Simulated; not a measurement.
ThSi2: pressure and energy above given cell as volume ratio varies

Plane-wave density functional theory, PAW datasets, Gaussian smearing 0.05 eV: equation of state, the given cell scaled in volume with shape and atoms relaxed at each volume. The results are calculated, by an electronic-structure code.

The cell before it is scaled or strained (space group I4/mmm, No. 139):
```
CELL_PARAMETERS angstrom
-1.72460 1.72460 5.15810
1.72460 -1.72460 5.15810
1.72460 1.72460 -5.15810
ATOMIC_POSITIONS crystal
Th 0.00000 0.00000 0.00000
Si 0.29530 0.29530 0.00000
Si 0.70470 0.70470 0.00000
```

Settings of every row: paw set soft_2; functional PBE; spin treatment none; moment partition spheres; spin axis none; wave cutoff 420 eV; k mesh 14x14x14; symmetry use detected.

Atom hubbard u: 0 on all atoms.

Limits: the cell comes from a prototype or a list of computed structures and needn't be the stable phase.

| row | volume ratio | V (Å³/atom) | pressure (GPa) | energy above given cell (meV per atom) |
| --- | --- | --- | --- | --- |
| 1 | 0.945 | 19.331 | 6.066 | 20.1 |
| 2 | 0.96 | 19.638 | ? | ? |
| 3 | 0.98 | 20.047 | 1.997 | 2.48 |
| 4 | 1 | 20.456 | 0.005 | 0 |
| 5 | 1.02 | 20.866 | -1.76 | 2.34 |
| 6 | 1.04 | 21.275 | -3.337 | 8.86 |
| 7 | 1.07 | 21.888 | -5.475 | 25.76 |
| 8 | 1.1 | 22.502 | -7.31 | 50.32 |

Question: what pressure and energy above given cell should row 2 give?

Worked fit of pressure. Take u = (V_r/V)^(2/3) − 1 with V_r = 20.866 Å³ an atom, which is twice the finite (Eulerian) strain; such expansions in the strain, on which the Birch-Murnaghan equation of state is built, carry the rest volume and the bulk modulus. The shown rows have u = 0.05226, 0.02705, 0.01332, 0, -0.01286, -0.03138, -0.04908. Least squares give pressure = −1.7592 + 128.27 × u + 357.71 × u² + 1016.2 × u³ GPa; a parabola predicts inner rows, each left out in turn, worse (root mean square 0.04 against 0.017 GPa). The rows lie off it by 0.000, 0.005, -0.010, -0.001, 0.015, -0.012, 0.003 (root mean square 0.0085 GPa). The pressure vanishes at u = 0.0132, or V = 20.46 Å³ an atom, and there the bulk modulus with shape and atoms relaxed is B = −V dP/dV = (2/3)(1 + u) dP/du = 93.4 GPa. The withheld row has u = 0.04127, so the fit gives −1.7592 + 128.27 × (0.04127) + 357.71 × (0.04127)² + 1016.2 × (0.04127)³ = 4.215 GPa.

The calculation gave 4.224 GPa. The fit lies 0.009 GPa (0.067 % of the column's range) below it; its largest miss of a shown row is 0.015 GPa.

Worked fit of energy above given cell. Take u = (V_r/V)^(2/3) − 1 with V_r = 20.866 Å³ an atom, which is twice the finite (Eulerian) strain; such expansions in the strain, on which the Birch-Murnaghan equation of state is built, carry the rest volume and the bulk modulus. The shown rows have u = 0.05226, 0.02705, 0.01332, 0, -0.01286, -0.03138, -0.04908. Least squares give energy above given cell = 2.267 − 340.38 × u + 13023.2 × u² meV per atom; a straight line predicts inner rows, each left out in turn, worse (root mean square 11 against 0.093 meV per atom). The rows lie off it by 0.05, -0.11, -0.04, 0.07, 0.06, -0.01, -0.02 (root mean square 0.06 meV per atom). Its lowest point lies at u = 0.0131, or V = 20.46 Å³ an atom, and the curvature there gives the bulk modulus with shape and atoms relaxed, B = (4/9)(1 + u)² E″(u)/V = 93 GPa. The withheld row has u = 0.04127, so the fit gives 2.267 − 340.38 × (0.04127) + 13023.2 × (0.04127)² = 10.40 meV per atom.

The calculation gave 10.33 meV per atom. The fit lies 0.07 meV per atom (0.14 % of the column's range) above it; its largest miss of a shown row is 0.11 meV per atom.

Wall times with 3 atoms in the input, where recorded: PBE fixed-volume relaxation (7 runs), 29 to 41 s each; PBE single point, 46 s. They ran on 2 threads of Arm Neoverse V1. Launch command: `dft run input.yaml --threads 2 --pin off --max-ram 3072MiB --backend cpu --events-out ev --progress --plain --runs-dir out`. The times give a sense of scale, and aren't a controlled comparison. The hosts were shared, and the program was a development build.
